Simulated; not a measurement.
An input:

```yaml
crystal:
  lattice:
    - [0.0, 2.9689116243, 2.9689116243]
    - [2.9689116243, 0.0, 2.9689116243]
    - [2.9689116243, 2.9689116243, 0.0]
  atoms:
    - { symbol: Mo, position: [0.125, 0.125, 0.125] }
    - { symbol: Mo, position: [0.875, 0.875, 0.875] }
hamiltonian:
  xc: revpbe
  pseudopotentials:
    kind: paw
    paw:
      Mo: "pseudopotentials/Mo.paw"
basis:
  ecutwfc: 420
  fft_grid_basis: typed
kpoints:
  mp_grid: { grid: [11, 11, 11], shift: [0, 0, 0] }
magnetization:
  spin_polarized: false
scf:
  occupations: { method: fermi_dirac, width: 0.1 }
  lower_state_search: "off"
output:
  stress: true
```

and its output:

```
Engine: dft, x86_64-unknown-linux-gnu
Pseudopotentials: kind: paw
Pseudopotential: Mo, paw, valence charge 14, recommended cutoff 420 eV (normal) 
Functional definition: revPBE
  parameter kappa = 1.245
  parameter beta = 0.06672455060314922
  exchange = pbe_x(kappa = kappa, mu = beta*pi^2/3)
  correlation = pbe_c(beta = beta)
Crystal: 2 atoms, lattice volume = 52.339 Å³
Basis set: ecut = 420 eV, 965 PW (Γ)
Bands: 18, of which v1, the nominal top of the filled ones, is band 14 counted from 1 (13 counted from 0)
Symmetry: 48 space group operations
Space group: Fd-3m (ITA 227), of the structure as read, at distance tolerance 3.7e-5 Å
k-points: 56 of 1331
Non-local potential: Mo, projectors of the file, l = 0: 3, l = 1: 2, l = 2: 2, l = 3: 1
PAW form: soft (Blöchl's): semilocal exchange-correlation on the pseudo side does not see the compensation charge
PAW frozen core: Mo, regenerated for the run's functional, and the local potential with it (the file was generated under x = pbe(κ = 0.804, μ = 0.2195149727645171), c = pbe(β = 0.06672455060314922))
PAW one-centre angular grid: Mo, 590 points (default); XC on 64 Gauss nodes
Initial density: superposition of atomic densities (neutral atoms: chi_scale 0, normalization atom), corrected by the library's trained network
Initial wavefunctions: pseudopotential atomic-orbital guess
Functional: x = revpbe(κ = 1.245, μ = 0.2195149727645171), c = pbe(β = 0.06672455060314922)
SCF iter   1: F=—  HF=-9917.497175 eV  |F-HF|=—  |Δ(HF+E_count)|=         —  Δρ=3.51e-3  dr2=1.98e-3  ethr=1.77e-3  ⟨swp⟩=5.0  Hψ=4446  notcnv=0
SCF iter   2: F=—  HF=-9917.499346 eV  |F-HF|=—  |Δ(HF+E_count)|=   2.17e-3  Δρ=1.98e-3  dr2=6.76e-4  ethr=7.09e-6  ⟨swp⟩=2.7  Hψ=2198  notcnv=0
SCF iter   3: F=—  HF=-9917.499987 eV  |F-HF|=—  |Δ(HF+E_count)|=   6.41e-4  Δρ=2.60e-4  dr2=2.33e-5  ethr=2.41e-6  ⟨swp⟩=2.1  Hψ=1313  notcnv=0
SCF iter   4: F=—  HF=-9917.500011 eV  |F-HF|=—  |Δ(HF+E_count)|=   2.41e-5  Δρ=5.01e-5  dr2=6.66e-7  ethr=8.33e-8  ⟨swp⟩=2.1  Hψ=1358  notcnv=0
iter 5 did not close the SCF: its close was put off for the readings that it lacked (scf_convergence_deferred on its scf_iter line)
SCF iter   5: F=-9917.500012 eV  HF=-9917.500012 eV  |F-HF|=4.69e-8  |Δ(HF+E_count)|=   1.39e-6  Δρ=1.30e-5  dr2=5.90e-8  ethr=2.38e-9  ⟨swp⟩=2.2  Hψ=1496  notcnv=0
SCF iter   6: F=-9917.500012 eV  HF=-9917.500012 eV  |F-HF|=3.77e-9  |Δ(HF+E_count)|=   6.10e-8  Δρ=6.29e-6  dr2=1.43e-8  ethr=2.11e-10  ⟨swp⟩=2.0  Hψ=3336  notcnv=0
SCF 1 converged in 6 iterations: F = -9917.500012 eV  dr2 = 1.43e-8
SCF converged after 6 iterations
Free energy (F): -9917.500012 eV
Harris-Foulkes:  -9917.500012 eV  (|F-HF|=3.77e-9)
Internal energy: -9917.392416 eV  (E = F + TS)
E sigma→0 (E₀):  -9917.446214 eV
Entropy (-TS):   -0.107596 eV (-53.798 meV/atom)
Fermi energy:    10.653037 eV
--- Per-component energies (eV) ---
  E_band       = -371.150310
  E_kinetic    = 876.912826
  E_local      = -2699.556743  (includes V_loc(G=0)·N_el)
  E_nonlocal   = 291.656384
  E_hartree    = 949.700300
  E_xc         = -361.419164
  E_vxc        = -449.891766  (∫ρ·V_xc dr)
  E_paw        = -6414.134415  (= ΣΔE_a)
  E_vpaw       = -289.670860  (= ΣTr[D̂ρ^β])
  E_aug_tail   = 0.000091  (compensation charges beyond the density's cutoff)
  E_ewald      = -2560.420520
  E_core_change = -0.131176  (= ΣΔE_core)
  E_smearing   = -0.107596  (= −TS)
  E_closure    = 0.000000  (closes the sum)
  Σ components = -9917.500012   (vs F -9917.500012, Δ=0.00e0)
--- Stress (GPa, compression-positive) ---
       -9.128138      -0.000000      -0.000000
        0.000000      -9.128138       0.000000
        0.000000       0.000000      -9.128138
  P = ⅓ Tr σ = -9.1281 GPa (-91.281 kbar)
```

Launched by

```sh
dft run input.yaml --threads 2 --pin off --max-ram 5120MiB --backend cpu --events-out ev --progress --plain --runs-dir out
```

On 2 threads of Intel(R) Xeon(R) Platinum 8488C (Sapphire Rapids) (shared host) this took about 1.5 s of wall time and 2.5 s of CPU time.
